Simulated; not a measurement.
The elements of this relaxed trial crystal are hidden behind letters.

```
lattice vectors (Å)
   3.6919    0.0000    0.0000
   0.0000    3.6919    0.0000
   0.0000    0.0000    6.4478
fractional positions
X 0.0000 0.0000 0.5000
X 0.0000 0.0000 0.0000
Z 0.5000 0.5000 0.5000
Q 0.5000 0.5000 0.0000
```

Method: DFT PBE, scalar-relativistic, plane waves, PAW. Cutoff 420 eV, Γ-centred 12×12×8 mesh (4-atom cell), Gaussian smearing of 0.10 eV, collinear spin.

* Space group: P4/mmm (No. 123)
* Conventional cell: a = 3.692 Å, c = 6.448 Å
* Volume per atom: 21.97 Å³
* Density: 8.00 g/cm³
* Energy over the elements: −0.07 eV/atom
* Gap on the 12×12×8 mesh of the 4-atom cell: 0 eV (a metal)
* Net moment per atom: 3.47 μB

Energies are uncorrected and count from the elements' standard states at the same level.

Task: X is a lanthanide, Z is a d-block element of period 5 and Q is a p-block element of period 2. Which elements are they?

Result: X = Gd, Z = Nb, Q = O, so the formula is Gd2NbO. Density times volume gives a mean mass of 8.00 × 21.97/1.6605 = 105.8 u per atom, and this set has 105.9 u. Gd on its first site is surrounded by 4 Nb at 2.61 Å, 2 Gd at 3.22 Å and 4 Gd at 3.69 Å; around Nb lie 4 Gd at 2.61 Å; around O lie 4 Gd at 2.61 Å; 1 more site not described. Other sets within the hints have nearly the same mass, so mass alone doesn't settle it; this one was computed.

The 4f shell of Gd is treated without a Hubbard U, which places its levels poorly. Another magnetic order may lie lower. A structure relaxed within its symmetry needn't be a true minimum. Another cell of Gd2NbO relaxed alike, in P4/mmm, lies 0.73 eV/atom lower, so this cell isn't the stable form at this level.

Wall-clock times with 4 atoms in the input, where recorded: PBE single point, 23 s; PBE cell relaxation (3 runs), 1.9 to 5.8 min each. They ran on one thread of Arm Neoverse V2. Launch command: `dft run input.yaml --threads 1 --pin off --max-ram 2560MiB --backend cpu --events-out ev --progress --plain --runs-dir out`. The times give a sense of scale, and aren't a controlled comparison. The hosts were shared, so the times are rough. The program was a development build.
